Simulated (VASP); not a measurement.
BaCu:

```
Ba Cu
1.0
     0.00000    2.98757    2.98757
     2.98757    0.00000    2.98757
     2.98757    2.98757    0.00000
Ba Cu
1 1
Direct
  0.00000 0.00000 0.00000
  0.50000 0.50000 0.50000
```

The cell was built by a generator and needn't be a form met in nature.

Program: VASP 6.6.1. Alike in all runs: task band structure; no spin polarisation; cell as given; k mesh 8 × 8 × 8; cutoff (eV) 520; smearing fermi-dirac 0.05 eV.

**Question.** Order these runs on this cell by their pressure, lowest first.
A. level PBEsol; potentials or basis VASP PAW PBE potentials, release 64 (Ba_sv, Cu); further INCAR settings ALGO = Fast; EDIFF = 1e-07
B. level TPSS; potentials or basis VASP PAW PBE potentials, release 64 (Ba_sv, Cu); further INCAR settings ALGO = Normal; EDIFF = 1e-07
C. level LDA; potentials or basis VASP PAW LDA potentials, release 64 (Ba_sv, Cu); further INCAR settings ALGO = Fast; EDIFF = 1e-07
D. level RPBE; potentials or basis VASP PAW PBE potentials, release 64 (Ba_sv, Cu); further INCAR settings ALGO = Fast; EDIFF = 1e-07

**Answer.** C (7.2 GPa), A (9.0 GPa), B (10.7 GPa), D (13.7 GPa).

Caveats: the PAW data sets were made with another functional, which shifts forces and pressure a little (some runs).

Runs at the PBE level aren't shown here.

Wall times with 2 atoms in the input: LDA band structure, 75 s; RPBE band structure, 79 s; PBEsol band structure, 81 s; TPSS band structure, 3.6 min. They ran on one MPI rank of Intel Xeon Platinum 8488C (Sapphire Rapids). Launch command: `mpirun -np 1 vasp_std > vasp.out`. Each time covers all that its run computed. The hosts were shared, so the times are rough.
